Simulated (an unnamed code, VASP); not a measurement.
# Si2HCl (H-SiSi-Cl chair bilayer, like faces together) in two plane-wave programs, part 2 of 2

One calculation is typed for both programs; each brings its own data sets. How far apart do they land? Of the first pair: The structure shown is the start of the unnamed-code relaxation below; VASP solves that cell, so the two are compared at the walk's first step.

VASP 6.6.1 and the unnamed code.

So far: The structure; the unnamed code: relaxation, RPBE with D3(BJ).

### Step 3. VASP: single point, RPBE with D3(BJ), start cell, pair 1

Level of this step: RPBE with D3(BJ); plane waves and PAW (Cl, Si, H) (VASP).

The same cell, functional, mesh and smearing now go to VASP, with its own data sets.

Lines of VASP's logs that name or quote its potential files are left out.

INCAR

```
SYSTEM = Si2HCl
PREC = Accurate
ENCUT = 400
EDIFF = 1E-06
NELM = 120
ISMEAR = -1
SIGMA = 0.05
LREAL = .FALSE.
ALGO = Normal
GGA = RP
IVDW = 12
NBANDS = 24
LORBIT = 11
LWAVE = .FALSE.
LCHARG = .FALSE.
ISIF = 2
LDIPOL = .TRUE.
IDIPOL = 3
DIPOL = 0.5 0.5 0.5
LVHAR = .TRUE.
LASPH = .TRUE.
GGA_COMPAT = .FALSE.
EFERMI = MIDGAP
NELMDL = -8
KPAR = 2
```

POSCAR

```
Si2HCl
1.0
    3.6630000000      0.0000000000      0.0000000000
   -1.8315000000      3.1722510000      0.0000000000
    0.0000000000      0.0000000000     52.7800000000
Cl Si H
2 4 2
Direct
    0.6666666667      0.3333333333      0.3969306556
    0.0000000000      1.0000000000      0.6030693444
    0.6666666667      0.3333333333      0.4372868511
    0.3333333334      0.6666666666      0.4513073134
    0.0000000000      1.0000000000      0.5627131489
    0.6666666667      0.3333333333      0.5486926866
    0.3333333334      0.6666666666      0.4782114437
    0.6666666667      0.3333333333      0.5217885563
```

KPOINTS

```
Automatic mesh
0
Gamma
12 12 1
0 0 0
```

PAW data sets: Cl, Si and H (PBE family, release 64).

The run is started by

```sh
mpirun -np 2 vasp_std
```

Numbers of over 12 decimals in the logs are rounded to 6 here.

Output:

```text
[banner, memory and clock lines left out]
running    2 mpi-ranks, on    1 nodes
 distrk:  each k-point on    1 cores,    2 groups
 distr:  one band on    1 cores,    1 groups

 POSCAR found type information on POSCAR ClSiH
 POSCAR found :  3 types and       8 ions
|                                                                             |
|               ----> ADVICE to this user running VASP <----                  |
|                                                                             |
|     You enforced a specific xc type in the INCAR file but a different       |
|     [... a line on the potential file left out ...]
|     I HOPE YOU KNOW WHAT YOU ARE DOING!                                     |
|                                                                             |

 LDA part: xc-table for (Slater+PW92), standard interpolation
|                                                                             |
|           W    W    AA    RRRRR   N    N  II  N    N   GGGG   !!!           |
|           W    W   A  A   R    R  NN   N  II  NN   N  G    G  !!!           |
|           W    W  A    A  R    R  N N  N  II  N N  N  G       !!!           |
|           W WW W  AAAAAA  RRRRR   N  N N  II  N  N N  G  GGG   !            |
|           WW  WW  A    A  R   R   N   NN  II  N   NN  G    G                |
|           W    W  A    A  R    R  N    N  II  N    N   GGGG   !!!           |
|                                                                             |
|     One of the lattice vectors is very long (>50 A), but AMIN is rather     |
|     large. This can spoil convergence since charge sloshing might occur     |
|     along the long lattice vector. If problems with convergence are         |
|     observed, try to decrease AMIN to a smaller value (e.g. 0.01).          |
|     Note: This warning only applies if the self-consistency cycle is        |
|     used.                                                                   |
|                                                                             |

 POSCAR, INCAR and KPOINTS ok, starting setup
 FFT: planning ... GRIDC
 FFT: planning ... GRID_SOFT
 FFT: planning ... GRID
 WAVECAR not read
 entering main loop
       N       E                     dE             d eps       ncg     rms          rms(c)
DAV:   1     0.228311008061E+03    0.22831E+03   -0.83437E+03   944   0.738E+02
DAV:   2     0.618114439135E+01   -0.22213E+03   -0.21178E+03  1432   0.165E+02
DAV:   3    -0.324349614013E+02   -0.38616E+02   -0.37882E+02  1168   0.746E+01
DAV:   4    -0.338165384850E+02   -0.13816E+01   -0.13760E+01  1160   0.182E+01
DAV:   5    -0.338550144400E+02   -0.38476E-01   -0.38443E-01  1232   0.321E+00
DAV:   6    -0.338566819666E+02   -0.16675E-02   -0.16673E-02  1296   0.684E-01
DAV:   7    -0.338567257362E+02   -0.43770E-04   -0.43768E-04  1288   0.842E-02
DAV:   8    -0.338567267306E+02   -0.99438E-06   -0.99433E-06  1216   0.132E-02    0.137E+01
DAV:   9    -0.329479922048E+02    0.90873E+00   -0.54522E-01  1080   0.397E+00    0.835E+00
DAV:  10    -0.326002918756E+02    0.34770E+00   -0.12821E+00  1136   0.563E+00    0.115E+00
DAV:  11    -0.325929600957E+02    0.73318E-02   -0.12646E-01  1088   0.229E+00    0.867E-01
DAV:  12    -0.325987811831E+02   -0.58211E-02   -0.15336E-02  1128   0.612E-01    0.506E-01
DAV:  13    -0.326018864853E+02   -0.31053E-02   -0.57544E-03   952   0.515E-01    0.117E-01
DAV:  14    -0.326026445292E+02   -0.75804E-03   -0.20317E-03  1120   0.283E-01    0.121E-01
[...]
DAV:  27    -0.326036741456E+02   -0.32414E-04   -0.97668E-07   792   0.540E-03    0.204E-02
DAV:  28    -0.326037116186E+02   -0.37473E-04   -0.11146E-06   848   0.711E-03    0.128E-02
DAV:  29    -0.326037177333E+02   -0.61147E-05   -0.94876E-07   888   0.481E-03    0.487E-03
DAV:  30    -0.326037209877E+02   -0.32544E-05   -0.49967E-07   776   0.413E-03    0.572E-03
DAV:  31    -0.326037253769E+02   -0.43892E-05   -0.16773E-07   720   0.235E-03    0.320E-03
DAV:  32    -0.326037320549E+02   -0.66780E-05   -0.26157E-07   760   0.235E-03    0.498E-03
DAV:  33    -0.326037347991E+02   -0.27442E-05   -0.83027E-08   760   0.156E-03    0.185E-03
DAV:  34    -0.326037357859E+02   -0.98677E-06   -0.33331E-08   712   0.889E-04
   1 F= -.37757059E+02 E0= -.37757059E+02  d E =-.205618E-08
```

From OUTCAR (step 3):

```text
ion  position               nearest neighbor table
   1  0.667  0.333  0.397-   3 2.13
   2  0.000  0.000  0.603-   5 2.13
   3  0.667  0.333  0.437-   1 2.13   4 2.24   4 2.24   4 2.24
   4  0.333  0.667  0.451-   7 1.42   3 2.24   3 2.24   3 2.24
   5  0.000  0.000  0.563-   2 2.13   6 2.24   6 2.24   6 2.24
   6  0.667  0.333  0.549-   8 1.42   5 2.24   5 2.24   5 2.24
   7  0.333  0.667  0.478-   4 1.42
   8  0.667  0.333  0.522-   6 1.42

  LATTYP: Found a hexagonal cell.
 ALAT       =     3.6630000000
 C/A-ratio  =    14.4089544090

 Subroutine GETGRP returns: Found  6 space group operations
 (whereof  6 operations were pure point group operations)

The static configuration has the point symmetry C_3v.

 Found     19 irreducible k-points:

   k-points           NKPTS =     19   k-points in BZ     NKDIM =     19   number of bands    NBANDS=     24

   dimension x,y,z NGX =    24 NGY =   24 NGZ =  350
   dimension x,y,z NGXF=    48 NGYF=   48 NGZF=  700

   ENCUT  =  400.0 eV  29.40 Ry    5.42 a.u.   5.97  5.97 86.07*2*pi/ulx,y,z

   NELECT =      32.0000    total number of electrons

 k-points in reciprocal lattice and weights: Automatic mesh
   0.00000000  0.00000000  0.00000000       0.007
   0.08333333  0.00000000  0.00000000       0.042
   0.16666667  0.00000000  0.00000000       0.042
   0.25000000  0.00000000  0.00000000       0.042
   0.33333333  0.00000000  0.00000000       0.042
   0.41666667  0.00000000  0.00000000       0.042
   0.50000000  0.00000000  0.00000000       0.021
   0.08333333  0.08333333  0.00000000       0.042
   0.16666667  0.08333333  0.00000000       0.083
[...]
0.33333333  0.25000000  0.00000000       0.083
   0.33333333  0.33333333  0.00000000       0.014

 dipolmoment           0.000000      0.000000     -0.000001 electrons x Angstroem

 average (electrostatic) potential at core
       1 -99.0613       2 -99.0612       3 -93.0740       4 -92.4189       5 -93.0739
       6 -92.4190       7 -40.9703       8 -40.9706

 E-fermi :  -2.8378

 k-point     1 :       0.0000    0.0000    0.0000
  band No.  band energies     occupation
    ...
     12      -5.6599      2.00000
     13      -3.7332      2.00000
     14      -3.7332      2.00000
     15      -3.7311      2.00000
     16      -3.7311      2.00000
     17      -1.8869      0.00000
     18      -1.7865      0.00000
     19       0.0699      0.00000
     20       0.0699      0.00000
     21       0.0754      0.00000
    ...

 k-point     2 :       0.0833    0.0000    0.0000
  band No.  band energies     occupation
    ...
     12      -5.7128      2.00000
     13      -4.2874      2.00000
     14      -4.2824      2.00000
     15      -3.8903      2.00000
     16      -3.8872      2.00000
     17      -1.6375      0.00000
     18      -1.5063      0.00000
     19      -0.0652      0.00000
     20       0.0095      0.00000
     21       0.4104      0.00000
    ...

 k-point     3 :       0.1667    0.0000    0.0000
  band No.  band energies     occupation
    ...
     12      -5.8579      2.00000
     13      -5.1825      2.00000
     14      -5.1494      2.00000
     15      -4.2230      2.00000
     16      -4.2188      2.00000
     17      -1.4163      0.00000
     18      -1.3617      0.00000
     19      -0.3392      0.00000
     20      -0.0971      0.00000
     21       1.2652      0.00000
    ...

 Edisp (eV)   -5.15332

  Total       5.66434     5.66434    -0.58407    -0.00000    -0.00000    -0.00000
  in kB      14.79742    14.79742    -1.52581    -0.00000    -0.00000    -0.00000
  external pressure =        9.36 kB  Pullay stress =        0.00 kB

  energy-cutoff  :      400.00
  volume of cell :      613.30
      direct lattice vectors                 reciprocal lattice vectors
     3.663000000  0.000000000  0.000000000     0.273000273  0.157616784  0.000000000
    -1.831500000  3.172251000  0.000000000     0.000000000  0.315233568  0.000000000
     0.000000000  0.000000000 52.780000000     0.000000000  0.000000000  0.018946571

 POSITION                                       TOTAL-FORCE (eV/Angst)
 -----------------------------------------------------------------------------------
      1.83150      1.05742     20.95000        -0.000000     -0.000000      1.270113
      0.00000      0.00000     31.83000        -0.000000      0.000000     -1.270080
      1.83150      1.05742     23.08000        -0.000000      0.000000     -1.807000
      0.00000      2.11483     23.82000         0.000000      0.000000     -0.984084
      0.00000      0.00000     29.70000         0.000000      0.000000      1.806988
      1.83150      1.05742     28.96000        -0.000000      0.000000      0.983896
      0.00000      2.11483     25.24000        -0.000000      0.000000      1.575700
      1.83150      1.05742     27.54000        -0.000000      0.000000     -1.575532
 -----------------------------------------------------------------------------------
    total drift:                               -0.000000      0.000000      0.000013

  FREE ENERGIE OF THE ION-ELECTRON SYSTEM (eV)
  ---------------------------------------------------
  free  energy   TOTEN  =       -37.7570593884 eV

  energy  without entropy=      -37.7570593863  energy(sigma->0) =      -37.75705939

 vacuum level on the upper side and lower side of the slab         2.217         2.217

 total charge
# of ion       s       p       d       tot
------------------------------------------
    1        1.612   3.521   0.000   5.133
    2        1.612   3.521   0.000   5.133
    3        0.744   0.975   0.000   1.720
    4        0.758   1.093   0.000   1.851
    5        0.744   0.975   0.000   1.720
    6        0.758   1.093   0.000   1.851
    7        0.603   0.016   0.000   0.619
    8        0.603   0.016   0.000   0.619
--------------------------------------------------
tot          7.434  11.211   0.000  18.645

[... 3 further parts left out ...]
```

### Step 4. Side by side

Known differences besides the potentials themselves: the unnamed code cuts the interaction across the vacuum, VASP repeats the sheet with a dipole correction (LDIPOL); the cutoff is 420 eV in the unnamed code and 400 eV in VASP; the unnamed code makes its cores anew for this functional, VASP keeps those of its PBE data sets. Total energies have different zeros and are not compared.

Forces (eV/Å; atoms numbered as in POSCAR):

| atom | unnamed code x, y, z | VASP x, y, z |
| --- | --- | --- |
| Cl1 | 0.000, 0.000, 1.213 | 0.000, 0.000, 1.270 |
| Cl2 | 0.000, 0.000, -1.213 | 0.000, 0.000, -1.270 |
| Si3 | 0.000, 0.000, -1.771 | 0.000, 0.000, -1.807 |
| Si4 | 0.000, 0.000, -0.976 | 0.000, 0.000, -0.984 |
| Si5 | 0.000, 0.000, 1.771 | 0.000, 0.000, 1.807 |
| Si6 | 0.000, 0.000, 0.975 | 0.000, 0.000, 0.984 |
| H7 | 0.000, 0.000, 1.589 | 0.000, 0.000, 1.576 |
| H8 | 0.000, 0.000, -1.589 | 0.000, 0.000, -1.576 |

The forces differ by 20 meV/Å r.m.s., which is 2.4 % of the r.m.s. force of 0.833 eV/Å (both taken over all components). Where the cell holds vacuum, a pressure given here is an average over it and none of the material.

### Step 5. The unnamed code: relaxation, RPBE with D3(BJ)

This run makes the geometry at which the two programs are then compared.

The structure compared here is the end of the unnamed-code relaxation.

This is the run of step 2 again, met here at its other cell.

### Step 6. VASP: single point, RPBE with D3(BJ), relaxed cell, pair 2

The same cell, functional, mesh and smearing now go to VASP, with its own data sets.

INCAR is that of step 3.

POSCAR

```
Si2HCl
1.0
    3.8227230069      0.0000000000      0.0000000000
   -1.9113615034      3.3105752356      0.0000000000
    0.0000000000      0.0000000000     52.7800000018
Cl Si H
2 4 2
Direct
    0.6666666667      0.3333333333      0.4153014838
    0.0000000000      1.0000000000      0.5846657033
    0.6666666667      0.3333333333      0.4544167021
    0.3333333334      0.6666666666      0.4680134818
    0.0000000000      1.0000000000      0.5455562381
    0.6666666667      0.3333333333      0.5320069660
    0.3333333334      0.6666666666      0.4962136564
    0.6666666667      0.3333333333      0.5038257684
```

KPOINTS is that of step 3.

The run is started by

```sh
mpirun -np 2 vasp_std
```

Output:

```text
[banner, memory and clock lines left out]
running    2 mpi-ranks, on    1 nodes
[...]
[... a notice as in an earlier step ...]

 LDA part: xc-table for (Slater+PW92), standard interpolation
 [... a notice as in an earlier step ...]

 POSCAR, INCAR and KPOINTS ok, starting setup
[...]
entering main loop
       N       E                     dE             d eps       ncg     rms          rms(c)
DAV:   1     0.224184456723E+03    0.22418E+03   -0.81898E+03   984   0.728E+02
DAV:   2     0.622546050343E+01   -0.21796E+03   -0.20770E+03  1424   0.159E+02
DAV:   3    -0.324089071797E+02   -0.38634E+02   -0.37882E+02  1216   0.738E+01
DAV:   4    -0.338212955678E+02   -0.14124E+01   -0.14073E+01  1160   0.183E+01
[...]
DAV:  27    -0.329988801731E+02   -0.27744E-05   -0.24214E-08   824   0.819E-04    0.216E-04
DAV:  28    -0.329988822478E+02   -0.20747E-05   -0.34503E-08   768   0.619E-04    0.230E-04
DAV:  29    -0.329988824137E+02   -0.16596E-06   -0.22454E-09   720   0.237E-04
   1 F= -.38223142E+02 E0= -.38223142E+02  d E =-.377327E-07
```

Hardware: 2 MPI ranks of Intel Xeon Platinum 8375C at 2.90GHz (Ice Lake), shared host.

OUTCAR, selected parts (step 6):

```text
 Edisp (eV)   -5.22426

  Total      -0.26426    -0.26426    -0.52726    -0.00000     0.00000     0.00000
  in kB      -0.63387    -0.63387    -1.26469    -0.00000     0.00000     0.00000
  external pressure =       -0.84 kB  Pullay stress =        0.00 kB

 POSITION                                       TOTAL-FORCE (eV/Angst)
 -----------------------------------------------------------------------------------
      1.91136      1.10353     21.91961         0.000000      0.000000      0.074554
      0.00000      0.00000     30.85866         0.000000     -0.000000     -0.075671
      1.91136      1.10353     23.98411        -0.000000     -0.000000     -0.060563
      0.00000      2.20705     24.70175        -0.000000     -0.000000     -0.001083
      0.00000      0.00000     28.79446        -0.000000     -0.000000      0.061404
      1.91136      1.10353     28.07933        -0.000000     -0.000000      0.004214
      0.00000      2.20705     26.19016        -0.000000     -0.000000     -0.012361
      1.91136      1.10353     26.59192        -0.000000     -0.000000      0.009506
 -----------------------------------------------------------------------------------
    total drift:                               -0.000000      0.000000      0.000392

  FREE ENERGIE OF THE ION-ELECTRON SYSTEM (eV)
  ---------------------------------------------------
  free  energy   TOTEN  =       -38.2231415494 eV

  energy  without entropy=      -38.2231415116  energy(sigma->0) =      -38.22314153

[... 1 part as in an earlier step ...]

[... 2 further parts left out ...]
[key lines of the parts left out:]
E-fermi :  -3.1859
```

### Step 7. Differences

Compared:

| quantity | unnamed code | VASP | difference |
| --- | --- | --- | --- |
| gap on the k mesh (eV) | 1.376 | 1.378 | -0.002 |

Forces (eV/Å; atoms numbered as in POSCAR):

| atom | unnamed code x, y, z | VASP x, y, z |
| --- | --- | --- |
| Cl1 | 0.000, 0.000, 0.001 | 0.000, 0.000, 0.075 |
| Cl2 | 0.000, 0.000, -0.002 | 0.000, 0.000, -0.076 |
| Si3 | 0.000, 0.000, -0.001 | 0.000, 0.000, -0.061 |
| Si4 | 0.000, 0.000, 0.001 | 0.000, 0.000, -0.001 |
| Si5 | 0.000, 0.000, 0.000 | 0.000, 0.000, 0.061 |
| Si6 | 0.000, 0.000, 0.003 | 0.000, 0.000, 0.004 |
| H7 | 0.000, 0.000, -0.001 | 0.000, 0.000, -0.012 |
| H8 | 0.000, 0.000, -0.001 | 0.000, 0.000, 0.010 |

The forces differ by 28 meV/Å r.m.s., where the r.m.s. force is 0.001 eV/Å in the unnamed code and 0.028 eV/Å in VASP: the atoms lie near their places of rest in the unnamed code, so a percentage would say little (all taken over all components). A gap on the mesh is an upper bound, since the band edges may lie between its points. Where the cell holds vacuum, a pressure given here is an average over it and none of the material.

### Step 8. What came out

```json
{
 "r.m.s. force difference (single point, RPBE with D3(BJ), start cell, pair 1)": "2.4 % of the r.m.s. force",
 "r.m.s. force difference (single point, RPBE with D3(BJ), relaxed cell, pair 2)": "28 meV/Å"
}
```

**Reading.** The r.m.s. force difference is 28 meV/Å (single point, RPBE with D3(BJ), relaxed cell, pair 2), beyond the 12 meV/Å picked in this series as the mark of a large difference. What causes the difference of the single point, RPBE with D3(BJ), relaxed cell, pair 2 pair stays open here. How closely two codes agree says nothing of how well the functional describes the real material.

[Lines on the potential files, build, host, timing and source positions are cut from VASP's logs without a mark.]

[Logs are printed without paths, hosts, clocks, repeated set-up lines and the standing remarks that a program may print on its own settings, such as how far it seeks lower states.]

[Hosts, paths, dates, database ids (printed as entryN), source tags and the programs' standing remarks are cut or masked in the printed files.]

[VASP runs that did not converge can be left out without a line of their own.]
